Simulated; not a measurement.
The elements of this relaxed trial crystal are hidden behind letters.

```
lattice vectors (Å)
   4.4075    0.0000    0.0000
  -1.2582    5.4200    0.0000
  -1.8074   -2.3751    8.9381
fractional positions
X 0.8917 0.6437 0.8018
X 0.1083 0.3563 0.1982
Z 0.5627 0.1949 0.9836
Z 0.7776 0.1346 0.7887
Z 0.6484 0.9986 0.4109
Z 0.3516 0.0014 0.5891
Z 0.4373 0.8051 0.0164
Z 0.2224 0.8654 0.2113
Z 0.2218 0.5909 0.5969
Z 0.7782 0.4091 0.4031
```

These are results of DFT PBE, scalar-relativistic, plane waves, PAW, not measurements. Plane waves to 420 eV, an 8×6×4 mesh through Γ for the 10-atom cell and 0.10 eV Gaussian smearing; no spin polarisation.

```
Space group                               : P-1 (No. 2)
Conventional cell                         : a = 4.407 Å, b = 5.564 Å, c = 9.423 Å, α = 101.7°, β = 101.1°, γ = 103.1°
Volume per atom                           : 21.35 Å³
Density                                   : 3.77 g/cm³
Energy over the elements                  : +0.01 eV/atom
Gap on the 8×6×4 mesh of the 10-atom cell : 0 eV (a metal)
```

Energies are uncorrected and count from the elements' standard states at the same level.

Q: X is a p-block element of period 5 and Z is a p-block element of period 3. Which elements are they?

A: X = Sn, Z = P, so the formula is SnP4. Density times volume gives a mean mass of 3.77 × 21.35/1.6605 = 48.5 u per atom, and this set has 48.5 u. Sn is surrounded by 3 P at 2.64–2.74 Å, 1 P at 2.91 Å and 2 P at 3.12–3.25 Å; P on its first site has 2 P at 2.21–2.22 Å, 1 Sn at 2.67 Å and 1 Sn at 3.25 Å; P on its second site has 2 P at 2.22–2.25 Å, 1 Sn at 2.74 Å and 1 Sn at 2.91 Å; 2 more sites not described. Other sets within the hints have nearly the same mass, so mass alone doesn't settle it; this one was computed.

A later test with randomly moved atoms came back to the same energy, though modes that don't fit the test's cell weren't probed.

Timing: of two of the runs behind this (PBE cell relaxation; inputs of 10 atoms), the shorter took 2.3 min of wall time and the longer 19 min, on one thread of Intel Xeon at 2.5 GHz (Skylake/Cascade Lake). Launch command: `dft run input.yaml --threads 1 --pin off --max-ram 2560MiB --backend cpu --events-out ev --progress --plain --runs-dir out`. The hosts were shared with other jobs. The program was a development build.
